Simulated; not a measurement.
Computed with an electronic-structure code, DFT PBE, scalar-relativistic, plane waves, PAW. All cells share a 420 eV cutoff and Γ-centred k meshes spaced at most about 0.3 Å⁻¹ (about 0.25 or finer for metals, 2π included). No spin polarisation.

These are static total energies at zero pressure.

Task: Order these relaxed structures of Ga₄AsN₃ by energy, lowest first, with the energy over the lowest of them.
A.

```xyz
8
Lattice="4.8596 0.0000 0.0000 0.0000 4.8596 0.0000 0.0000 0.0000 4.8596" Properties=species:S:1:pos:R:3 pbc="T T T"
Ga    1.3264    3.5333    1.3264
Ga    1.3264    1.3264    3.5333
Ga    3.5333    3.5333    3.5333
Ga    3.5333    1.3264    1.3264
As    0.0000    0.0000    0.0000
N     0.0000    2.4298    2.4298
N     2.4298    2.4298    0.0000
N     2.4298    0.0000    2.4298
```

B.

```xyz
8
Lattice="3.4240 0.0000 0.0000 0.0000 3.4240 0.0000 0.0000 0.0000 9.7057" Properties=species:S:1:pos:R:3 pbc="T T T"
Ga    1.7120    0.0000    8.6471
Ga    0.0000    1.7120    1.0586
Ga    1.7120    0.0000    3.2018
Ga    0.0000    1.7120    6.5039
As    1.7120    1.7120    4.8529
N     0.0000    0.0000    2.1218
N     0.0000    0.0000    7.5839
N     1.7120    1.7120    0.0000
```

C.

```xyz
8
Lattice="4.6493 0.0000 0.0000 0.0000 4.6493 0.0000 0.0000 0.0000 4.6493" Properties=species:S:1:pos:R:3 pbc="T T T"
Ga    0.0000    2.3246    0.0000
Ga    2.3246    2.3246    2.3246
Ga    0.0000    0.0000    2.3246
Ga    2.3246    0.0000    0.0000
As    0.0000    0.0000    0.0000
N     2.3246    0.0000    2.3246
N     2.3246    2.3246    0.0000
N     0.0000    2.3246    2.3246
```

D.

```xyz
8
Lattice="-2.3795 2.3795 4.4102 2.3795 -2.3795 4.4102 2.3795 2.3795 -4.4102" Properties=species:S:1:pos:R:3 pbc="T T T"
Ga    0.0000    2.3795    0.0000
Ga    2.3795    0.0000    0.0000
Ga    0.0000    0.0000    2.4678
Ga    0.0000    0.0000    6.3526
As    0.0000    0.0000    0.0000
N     0.0000    2.3795    2.2051
N     2.3795    0.0000    2.2051
N     0.0000    0.0000    4.4102
```

E.

```xyz
8
Lattice="3.3495 0.0000 0.0000 0.0000 3.3495 0.0000 0.0000 0.0000 9.0629" Properties=species:S:1:pos:R:3 pbc="T T T"
Ga    0.0000    0.0000    0.0000
Ga    1.6747    1.6747    1.9413
Ga    0.0000    0.0000    4.5314
Ga    1.6747    1.6747    7.1216
As    1.6747    1.6747    4.5314
N     0.0000    0.0000    7.0753
N     1.6747    1.6747    0.0000
N     0.0000    0.0000    1.9876
```

Result: B (0 meV/atom), A (63 meV/atom), E (555 meV/atom), D (602 meV/atom), C (727 meV/atom). Forms: B P-4m2; A P-43m; E P4/mmm; D I4/mmm; C Pm-3m. Counting As or N atoms around Ga (for each partner element, those within 1.25 times its shortest distance or 1.15 times the sum of covalent radii, where it is the nearest in units of that sum or under 1.3; a plus sign parts groups by distance over the sum of covalent radii; the shortest distance is added where it exceeds 1.18 times the sum of covalent radii; a slash parts the counts of unlike sites): B has Ga 4; A has Ga 4; E has Ga 4/2+4; D has Ga 2+4; C has Ga 2+4/6 from 2.3 Å. All come from invented guesses.

Cells relaxed within their symmetry can be saddle points. Some types were kept out of the candidates beforehand, so the set may lack a known form.
